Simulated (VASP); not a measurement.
# SrTe (strained rocksalt): one r²SCAN single-point calculation in two programs

```
Sr Te
1.0
     0.00000    3.45334    3.32447
     3.45334    0.00000    3.32447
     3.45334    3.45334    0.00000
Sr Te
1 1
Direct
  0.00000 0.00000 0.00000
  0.50000 0.50000 0.50000
```

The two codes use different PAW datasets and cutoffs. VASP's cell holds 16 valence electrons and the unnamed code's 26. The unnamed code's stress includes a Pulay correction; VASP's doesn't.

Cutoffs: 520 eV in VASP, 500 eV in the unnamed code. k meshes: 6×6×6 and 6×6×6.

|  | VASP | unnamed code |
| --- | --- | --- |
| gap between bands v and c | 2.23 eV | 2.26 eV |
| least direct gap | 2.91 eV | 2.93 eV |
| pressure | -1.4 GPa | -1.5 GPa |

Band v is the last that the valence electrons fill when counted band by band, and c is the next. Levels in eV from the top of v, the unnamed code:

```csv
point,v−1,v,c,c+1
Γ,-0.02,0.00,3.23,3.72
X,-0.70,-0.65,2.28,4.35
K,-1.59,-0.91,3.27,5.31
L,-0.98,-0.98,4.28,5.61
W,-1.42,-1.32,4.30,4.30
```

VASP:

```
point    v−1      v     c   c+1
    Γ  -0.02   0.00  3.22  3.69
    X  -0.71  -0.66  2.25  4.35
    K  -1.60  -0.92  3.25  5.30
    L  -0.99  -0.99  4.28  5.58
    W  -1.43  -1.33  4.27  4.28
```

Time and hardware: the r2SCAN single point behind this (2 atoms in its input) took 1.8 min (wall time) on one MPI rank of Intel Xeon Platinum 8488C. Launch command: `mpirun -np 1 vasp_std`. The host was shared with other jobs, which can slow a run.
